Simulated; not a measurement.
The system is CuO.

```
Cu O
1.0
     2.83633    0.00000    0.00000
    -1.41816    2.45633    0.00000
     0.00000    0.00000    2.76811
Cu O
1 1
Cartesian
  0.0000 0.0000 0.0000
  1.4182 0.8188 1.3841
```

Measurements of this composition are mostly on another form, of space group No. 15.

- Program: an electronic-structure code
- Task: relaxation of cell and atoms
- Functional: PBE
- Potentials or basis: built-in PAW
- Cutoff: 420 eV (not typed: the program's choice for these potentials)
- k mesh: 11 × 11 × 10
- Occupations: fermi-dirac, width 0.05 eV
- Spin: no spin polarisation
- Hubbard terms: Cu d U = 5.3 eV

At the start: volume 9.64 Å³/atom.

Question: Where does the relaxation end?

Answer: It ends after 8 steps and the volume is 9.92 Å³/atom (+2.9 %); space group P-6m2 (No. 187, to 0.05 Å).

Step by step:
| step | energy change (eV) | largest force (eV/Å) | volume (Å³) |
| --- | --- | --- | --- |
| 1 | 0.0000 | 0.0000 | 19.29 |
| 2 | -0.0200 | 0.0000 | 19.59 |
| 3 | -0.0225 | 0.0000 | 19.77 |
| 4 | -0.0224 | 0.0000 | 19.80 |
| 5 | -0.0224 | 0.0000 | 19.80 |
| 6 | -0.0261 | 0.0000 | 19.80 |
| 7 | -0.0260 | 0.0000 | 19.84 |
| 8 | -0.0262 | 0.0000 | 19.84 |

Final structure:
```
Cu O
1.0
     2.91824    0.00000    0.00000
    -1.45912    2.52727    0.00000
     0.00000    0.00000    2.69050
Cu O
1 1
Direct
  0.00000 0.00000 0.00000
  0.66667 0.33333 0.50000
```

Caveat: the plane-wave basis is chosen anew once the cell has moved, so the energies of steps on either side of that aren't comparable; the pressure holds a Pulay correction of +0.7 GPa for the finite cutoff; an odd number of electrons without spin polarisation forces a metal; a magnetic or distorted state may lie lower; the run has no spin polarisation; U without spin polarisation on a metal has little footing.

The PBE+U cell relaxation behind this (2 atoms in its input) needed 19 s of wall time on 2 threads of Arm Neoverse V1, with a peak memory of 0.33 GiB. The command was `dft run input.yaml --threads 2 --pin off --max-ram 5632MiB --backend cpu --events-out ev --progress --plain --runs-dir out`. The host was shared, and the program was a development build.
